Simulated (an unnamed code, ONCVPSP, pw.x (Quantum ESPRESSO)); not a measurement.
**Equation-of-state test of one ONCV potential (tungsten)**

- Element: tungsten
- Generator: ONCVPSP 4.0.1.1 (patched build)
- Type: optimised norm-conserving Vanderbilt (ONCV)
- Functional: PBE
- Relativity: scalar-relativistic
- Frozen core: [Kr] 4d10 4f14
- Valence charge: 14
- Reference configuration: 5s2 5p6 5d4 6s2
- Partial waves: 5s+6s: rc 1.90 bohr, ncon 4, nbas 8, qcut 8.3 1/bohr, 2 projectors; 5p: rc 2.05 bohr, ncon 3, nbas 6, qcut 6 1/bohr, 1 projector; 5d: rc 2.80 bohr, ncon 5, nbas 10, qcut 5.2 1/bohr, 2 projectors, debl 3.3 Ha
- Local potential: polynomial inside 1.55 bohr (lpopt 5, dvloc0 6 Ha)
- Core correction: Teter function fitted to the true core (icmod 2), fcfact 0.65

Crystal test: fcc W in pw.x 7.5, no spin, 14³ k-points, Fermi–Dirac smearing 0.01 Ry, cutoffs 55/220 Ry. The reference is all-electron LAPW (unnamed code) with the same functional, mesh and smearing; V0 and B0 come from Birch–Murnaghan fits to the pressures at five volumes. Errors are pseudo minus all-electron; Δ is the rms difference of the E(V) curves that follow from these fits, minima aligned, over ±6 % about the mean V0. Mesh and smearing are coarse, so the numbers serve the comparison and aren't converged zero-temperature values; the lattice is a test structure that the element need not adopt.

All-electron: a0 = 4.039 Å (V0 = 16.47 Å³/atom), B0 = 280.9 GPa.

**Question.** How far does the potential miss the all-electron equation of state?

**Answer.** mean pressure error (GPa): -2.39; a0 (Å): 4.028; a0 error (%): -0.28; B0 error (%): +0.9; Δ (meV/atom): 8.6.

| V (Å³/atom) | P all-electron (GPa) | P pseudo (GPa) |
| --- | --- | --- |
| 15.654 | 15.90 | 13.13 |
| 16.066 | 7.42 | 4.88 |
| 16.478 | -0.06 | -2.42 |
| 16.890 | -6.66 | -8.86 |
| 17.302 | -12.47 | -14.53 |

**Question.** At the middle volume, how do free energy and pressure move when the wave cutoff is lowered (ecutrho kept at four times it)?

**Answer.**

```
cutoff (Ry)  shift of F (meV/atom)  shift of P (GPa)
         25                +1660.8            -51.72
         33                 +318.8            -14.96
         44                  +19.2             -1.50
```

The run at the middle volume (104 k-points, 7 iterations) took about 18 s on one core of a shared host (Neoverse-N1, 64 threads, 124 GiB, load 60).
